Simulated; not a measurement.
# Cu27H5C4N: the cost of one run

Program: an electronic-structure code. Level of theory: DFT PBE+D3(BJ), scalar-relativistic, plane waves, PAW, and further levels as typed in the inputs. These are calculated values, not measurements.

## (1) Starting point

The structure is monoclinic, space group Cm (No. 8). The conventional cell has a = 13.282 Å, b = 7.669 Å, c = 22.174 Å, α = 90.00°, β = 90.00°, γ = 90.00°. Around Cu (site symmetry m) lie 9 Cu at 2.56 Å. Around Cu (site symmetry 1) lie 9 Cu at 2.56 Å. Cu (site symmetry 1) has 12 Cu at 2.56 Å as nearest neighbours. Cu (site symmetry m) has 12 Cu at 2.56 Å as nearest neighbours. Only part of the 24 independent sites is listed.

Coordinates:

```cif
data_structure
_symmetry_space_group_name_H-M 'P 1'
_symmetry_Int_Tables_number 1
_cell_length_a 7.6686
_cell_length_b 7.6686
_cell_length_c 22.1742
_cell_angle_alpha 90.000
_cell_angle_beta 90.000
_cell_angle_gamma 60.000
_cell_volume 1129.30
loop_
_atom_site_label
_atom_site_type_symbol
_atom_site_fract_x
_atom_site_fract_y
_atom_site_fract_z
_atom_site_occupancy
Cu1 Cu 0.11111 0.11111 0.40588 1
Cu2 Cu 0.44444 0.11111 0.40588 1
Cu3 Cu 0.77778 0.11111 0.40588 1
Cu4 Cu 0.11111 0.44444 0.40588 1
Cu5 Cu 0.44444 0.44444 0.40588 1
Cu6 Cu 0.77778 0.44444 0.40588 1
Cu7 Cu 0.11111 0.77778 0.40588 1
Cu8 Cu 0.44444 0.77778 0.40588 1
Cu9 Cu 0.77778 0.77778 0.40588 1
Cu10 Cu 0.88889 0.22222 0.50000 1
Cu11 Cu 0.22222 0.22222 0.50000 1
Cu12 Cu 0.55556 0.22222 0.50000 1
Cu13 Cu 0.88889 0.55556 0.50000 1
Cu14 Cu 0.22222 0.55556 0.50000 1
Cu15 Cu 0.55556 0.55556 0.50000 1
Cu16 Cu 0.88889 0.88889 0.50000 1
Cu17 Cu 0.22222 0.88889 0.50000 1
Cu18 Cu 0.55556 0.88889 0.50000 1
Cu19 Cu 0.00000 0.00000 0.59412 1
Cu20 Cu 0.33333 0.00000 0.59412 1
Cu21 Cu 0.66667 0.00000 0.59412 1
Cu22 Cu 0.00000 0.33333 0.59412 1
Cu23 Cu 0.33333 0.33333 0.59412 1
Cu24 Cu 0.66667 0.33333 0.59412 1
Cu25 Cu 0.00000 0.66667 0.59412 1
Cu26 Cu 0.33333 0.66667 0.59412 1
Cu27 Cu 0.66667 0.66667 0.59412 1
N1 N 0.35335 0.62664 0.71138 1
C1 C 0.26623 0.50075 0.71138 1
C2 C 0.42540 0.29704 0.71138 1
C3 C 0.61089 0.29704 0.71138 1
C4 C 0.56636 0.50075 0.71138 1
H1 H 0.27204 0.78926 0.71363 1
H2 H 0.10716 0.55100 0.71363 1
H3 H 0.40840 0.16548 0.71363 1
H4 H 0.75945 0.16548 0.71363 1
H5 H 0.67517 0.55100 0.71363 1
```

## (2) Relaxing the atoms: Cu27H5C4N slab, no spin

input.yaml

```yaml
crystal:
  lattice:
    - [7.668573042, 0.0, 0.0]
    - [3.834286521, 6.6411790651, 0.0]
    - [0.0, 0.0, 22.1742424462]
  atoms:
    - { symbol: Cu, position: [0.1111111111, 0.1111111111, 0.4058763235] }
    - { symbol: Cu, position: [0.4444444444, 0.1111111111, 0.4058763235] }
    - { symbol: Cu, position: [0.7777777778, 0.1111111111, 0.4058763235] }
    - { symbol: Cu, position: [0.1111111111, 0.4444444444, 0.4058763235] }
    - { symbol: Cu, position: [0.4444444444, 0.4444444444, 0.4058763235] }
    - { symbol: Cu, position: [0.7777777778, 0.4444444444, 0.4058763235] }
    - { symbol: Cu, position: [0.1111111111, 0.7777777778, 0.4058763235] }
    - { symbol: Cu, position: [0.4444444444, 0.7777777778, 0.4058763235] }
    - { symbol: Cu, position: [0.7777777778, 0.7777777778, 0.4058763235] }
    - { symbol: Cu, position: [-0.1111111111, 0.2222222222, 0.5] }
    - { symbol: Cu, position: [0.2222222222, 0.2222222222, 0.5] }
    - { symbol: Cu, position: [0.5555555556, 0.2222222222, 0.5] }
    - { symbol: Cu, position: [-0.1111111111, 0.5555555556, 0.5] }
    - { symbol: Cu, position: [0.2222222222, 0.5555555556, 0.5] }
    - { symbol: Cu, position: [0.5555555556, 0.5555555556, 0.5] }
    - { symbol: Cu, position: [-0.1111111111, 0.8888888889, 0.5] }
    - { symbol: Cu, position: [0.2222222222, 0.8888888889, 0.5] }
    - { symbol: Cu, position: [0.5555555556, 0.8888888889, 0.5] }
    - { symbol: Cu, position: [0.0, 0.0, 0.5941236765] }
    - { symbol: Cu, position: [0.3333333333, 0.0, 0.5941236765] }
    - { symbol: Cu, position: [0.6666666667, 0.0, 0.5941236765] }
    - { symbol: Cu, position: [0.0, 0.3333333333, 0.5941236765] }
    - { symbol: Cu, position: [0.3333333333, 0.3333333333, 0.5941236765] }
    - { symbol: Cu, position: [0.6666666667, 0.3333333333, 0.5941236765] }
    - { symbol: Cu, position: [0.0, 0.6666666667, 0.5941236765] }
    - { symbol: Cu, position: [0.3333333333, 0.6666666667, 0.5941236765] }
    - { symbol: Cu, position: [0.6666666667, 0.6666666667, 0.5941236765] }
    - { symbol: "N", position: [0.3533461629, 0.6266410075, 0.7113768366] }
    - { symbol: C, position: [0.2662293135, 0.5007462787, 0.7113768366] }
    - { symbol: C, position: [0.4253997177, 0.2970443287, 0.7113768366] }
    - { symbol: C, position: [0.610889287, 0.2970443287, 0.7113768366] }
    - { symbol: C, position: [0.5663577411, 0.5007462787, 0.7113768366] }
    - { symbol: H, position: [0.2720353001, 0.7892627331, 0.7136317051] }
    - { symbol: H, position: [0.1071612627, 0.5509991556, 0.7136317051] }
    - { symbol: H, position: [0.4084011186, 0.1654805889, 0.7136317051] }
    - { symbol: H, position: [0.7594516258, 0.1654805889, 0.7136317051] }
    - { symbol: H, position: [0.675172915, 0.5509991556, 0.7136317051] }
scf:
  occupations: { method: gaussian, width: 0.1 }
output:
  forces: true
  write_density: true
  write_potential: true
  elf: true
  volumetric_format: npy
hamiltonian:
  xc: pbe
  dispersion: d3bj
kpoints:
  mp_grid: { grid: [4, 4, 1] }
efield:
  axis: 3
  dipole_correction: true
relax:
  f_tol: 0.01
  max_steps: 70
  constraints: [{ sites: [0, 1, 2, 3, 4, 5, 6, 7, 8] }]
  escape_saddle: false
```

Launch:

```bash
$ dft run input.yaml --threads 8 --pin off --max-ram 16384MiB --backend cpu --events-out ev --progress --plain --runs-dir out
```

What time and memory should one allow on 8 threads of Arm Neoverse V1, shared host?

About 11 min, with a peak of 12 GiB.
